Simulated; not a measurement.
# Energy ranking of Hg2O structures

The calculation used DFT PBE, scalar-relativistic, plane waves, PAW. All cells share a 420 eV cutoff and Γ-centred k meshes spaced at most about 0.3 Å⁻¹ (about 0.25 or finer for metals, 2π included). No spin polarisation.

The zero of energy is the elements' standard structures at the same level (O₂ as a molecule); no fitted shifts are applied. The references include crystalline Hg.

All energies are static (0 K, no zero-point motion). Only the structures computed here compete, so a lower one can exist. For metals, differences of a few meV/atom aren't resolved. Weakly bound directions are ill-defined at this level, which has no dispersion term (C2, Cmcm, Fmmm, C2/m), and this can change margins and order among such cells. These runs have no spin–orbit coupling, which can matter for Hg. Kohn–Sham gaps at this level usually fall short of measured ones. The missing spin–orbit coupling can work the other way here.

Invented guesses were relaxed alike, and ends that match in structure were merged. ΔE counts from the first row. Coordination counts O atoms around Hg (those within 1.25 times the shortest such distance or 1.15 times the sum of covalent radii; a plus sign parts nearer from farther groups; the shortest distance is added where it is long for a bond; a slash parts the counts of unlike sites). The ends were matched against large subsets of the Crystallography Open Database and the Materials Project, so a missing match doesn't prove that a structure is unreported.

| # | reached from | type and space group | atoms | Å³/atom | coordination | ΔE (meV/atom) | gap on mesh (eV) | in databases |
| --- | --- | --- | --- | --- | --- | --- | --- | --- |
| 1 | random cell | C2 (No. 5) | 3 | 22.5 | Hg 1+1 | 0 | 0.00 | no match |
| 2 | Ag2S type (Cmc2_1), changed on relaxing | Cmcm (No. 63) | 6 | 28.2 | Hg 1 from 2.8 Å/2 | 14 | 0.89 | no match |
| 3 | random cell | Fmmm (No. 69) | 6 | 29.9 | Hg 2 | 78 | 0.00 | no match |
| 4 | ordered vacancies on the anion sites of zinc blende | P-4m2 (No. 115) | 3 | 19.4 | Hg 2 | 80 | 0.00 | no match |
| 5 | SmHg2 type (C2/m) | C2/m (No. 12) | 3 | 22.9 | Hg 1 | 82 | 0.45 | no match |
| 6 | Te2Pd type (P-3m1) | anti-cadmium iodide, P-3m1 (No. 164) | 3 | 18.0 | Hg 3 from 2.5 Å | 85 | 0.00 | no match |
| 7 | close-packed metal layers stacked AB, repeated with a shift to C | anti-cadmium chloride, R-3m (No. 166) | 3 | 18.0 | Hg 3 from 2.5 Å | 121 | 0.00 | no match |
| 8 | Si2W type (I4/mmm) | I4/mmm (No. 139) | 3 | 17.0 | Hg 4 from 2.7 Å | 345 | 0.00 | no match |

The lowest: Space group C2 (No. 5), monoclinic, a = 5.212 Å, b = 5.090 Å, c = 5.202 Å, β = 102.2°. Hg has 1 O at 2.14 Å, 1 O at 2.58 Å and 1 Hg at 2.63 Å; O has 2 Hg at 2.14 Å and 2 Hg at 2.58 Å. Its energy over the elements is −0.16 eV/atom. Whether it is stable depends on the other phases of the system, which aren't compared here. An observed structure of this formula, if there is one, may be missing.

```cif
data_structure
_symmetry_space_group_name_H-M 'C2'
_symmetry_Int_Tables_number 5
_cell_length_a 5.2118
_cell_length_b 5.0900
_cell_length_c 5.2025
_cell_angle_alpha 90.000
_cell_angle_beta 102.232
_cell_angle_gamma 90.000
_cell_volume 134.88
loop_
_atom_site_label
_atom_site_type_symbol
_atom_site_symmetry_multiplicity
_atom_site_Wyckoff_symbol
_atom_site_fract_x
_atom_site_fract_y
_atom_site_fract_z
_atom_site_occupancy
Hg1 Hg 4 c 0.68531 0.59840 0.71495 1
O1 O 2 a 0.00000 0.43337 0.00000 1
```

The second: Space group Cmcm (No. 63), orthorhombic, a = 7.194 Å, b = 7.007 Å, c = 6.724 Å. Hg on a site of symmetry 2/m is surrounded by 2 O at 2.01 Å; Hg on a site of symmetry m2m has 1 O at 2.83 Å (long contacts); around O lie 2 Hg at 2.01 Å and 1 Hg at 2.83 Å. Counting O atoms around Hg, the first has Hg 1+1 and the second has Hg 1 from 2.8 Å/2. Cells relaxed within their symmetry can be saddle points. Some structure types and database cells were kept out of the candidates from the start, so a known form may be missing.
